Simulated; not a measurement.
## Defects and dopants in YbNi2

Calculated with a plane-wave PAW code (scalar-relativistic, PAW set soft_2), not measured. The host crystal, relaxed (Kohn–Sham gap 0.00 eV):

```
CELL_PARAMETERS angstrom
0.00000 3.49966 3.49966
3.49966 0.00000 3.49966
3.49966 3.49966 0.00000
ATOMIC_POSITIONS crystal
Yb 0.75000 0.75000 0.75000
Yb 0.50000 0.50000 0.50000
Ni 0.12500 0.12500 0.12500
Ni 0.62500 0.12500 0.12500
Ni 0.12500 0.62500 0.12500
Ni 0.12500 0.12500 0.62500
```

Atoms are relaxed in small periodic supercells at the host's cell. Formation energies are those of the neutral defect, with atoms from and to the elements' standard states and no corrections; they are left out where an element with a U changes, an open 4f shell is known to end too high at times, atoms moved far or the cell holds a carrier in a band. Distances are those to the atoms of the nearest element, out to 1.25 times the shortest (mean and range); atoms of other elements can lie among them. They are left out where the atom moved off its site or the cell is too small to hold the shell. Moments under 0.05 μB aren't shown.

```
         defect  method  host atoms  formation energy (eV)  nearest element, host → defect (Å)  notes
Li interstitial  PBEsol          24                   3.15                                   –      a
Zr on a Yb site  PBEsol          24                  -0.54                  12 Ni: 2.90 → 2.86      –
     Yb vacancy  PBEsol          24                   2.01                  12 Ni: 2.90 → 2.99      –
```

Notes: a, one start site alone, and another structure may lie lower.

Among the PBEsol rows the formation energy rises in the order Zr on a Yb site (-0.54), Yb vacancy (2.01), Li interstitial (3.15).

Caveats: 4f shell without a U, which puts 4f levels too near the Fermi level; a metal with Cr, Mn, Fe, Co or Ni was run without spin, and may be magnetic; one start alone; small cells.

Wall times, where recorded: PBEsol single point (3 runs, 24 atoms), 6.2 to 8.8 s each; PBEsol cell relaxation (3 runs, 6 atoms), 9.8 to 13 s each; PBEsol relaxation (3 runs, 23 to 25 atoms), 4 to 5.2 min each. They ran on 8 threads of various Arm Neoverse and Intel Xeon processors. Launch command: `dft run input.yaml --threads 8 --pin off --max-ram 14336MiB --backend cpu --events-out ev --progress --plain --runs-dir out`. This isn't a like-for-like benchmark. The machines were shared with other jobs. The program was a development build.
